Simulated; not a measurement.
Theory: DFT PBE, scalar-relativistic, plane waves, PAW. All cells share a 420 eV cutoff and Γ-centred k meshes spaced about 0.3 Å⁻¹ or finer (0.25 for metals, 2π included). No spin polarisation.

Temperature and zero-point effects are left out.

Two forms of Zn5Cd2Te were relaxed alike.

A.

```
CELL_PARAMETERS angstrom
4.39997 0.00000 0.00000
0.00000 4.39997 0.00000
0.00000 0.00000 8.19562
ATOMIC_POSITIONS crystal
Zn 0.00000 0.50000 0.74447
Zn 0.50000 0.50000 0.00000
Zn 0.50000 0.00000 0.74447
Zn 0.00000 0.50000 0.25553
Zn 0.50000 0.00000 0.25553
Cd 0.00000 0.00000 0.50000
Cd 0.50000 0.50000 0.50000
Te 0.00000 0.00000 0.00000
```

B.

```
CELL_PARAMETERS angstrom
4.30339 0.00000 0.00000
0.00000 4.30339 0.00000
0.00000 0.00000 8.58605
ATOMIC_POSITIONS crystal
Zn 0.00000 0.50000 0.21719
Zn 0.50000 0.00000 0.78281
Zn 0.50000 0.00000 0.21719
Zn 0.00000 0.50000 0.78281
Zn 0.50000 0.50000 0.00000
Cd 0.00000 0.00000 0.00000
Cd 0.50000 0.50000 0.50000
Te 0.00000 0.00000 0.50000
```

Question: Which arrangement of the elements on these sites is preferred, and by what margin?

Answer: B is lower, by 13 meV/atom. The two share one framework of sites and differ in which element sits where. A has space group P4/mmm (No. 123), 19.8 Å³/atom and no gap on its mesh; B has space group P4/mmm (No. 123), 19.9 Å³/atom and no gap. Counting Cd or Zn atoms around Te (for each partner element, those within 1.25 times its shortest distance or 1.15 times the sum of covalent radii, where it is the nearest in units of that sum or under 1.3; a plus sign parts groups by distance over the sum of covalent radii), A has Te 12 and B has Te 4+8. Even the lower one lies +0.14 eV/atom against the reference forms of the elements (uncorrected), so neither is stable at this level. Both come from trial cells of a structure search, whose lowest cell (P3, 22.0 Å³/atom) lies 141 meV/atom below the lower of the two.

The k mesh leaves some 4 meV/atom of noise in the energy of each metallic cell. These runs have no spin–orbit coupling, which can matter for Te. Cells relaxed within their symmetry can be saddle points.

Time and hardware: 3 of the runs behind this (PBE cell relaxation; inputs of 8 atoms) took 93 s to 9.3 min of wall time each, on one thread of Intel Xeon 6975P-C (Granite Rapids). Launch command: `dft run input.yaml --threads 1 --pin off --max-ram 2560MiB --backend cpu --events-out ev --progress --plain --runs-dir out`. The hosts were shared with other jobs. The program was a development build.
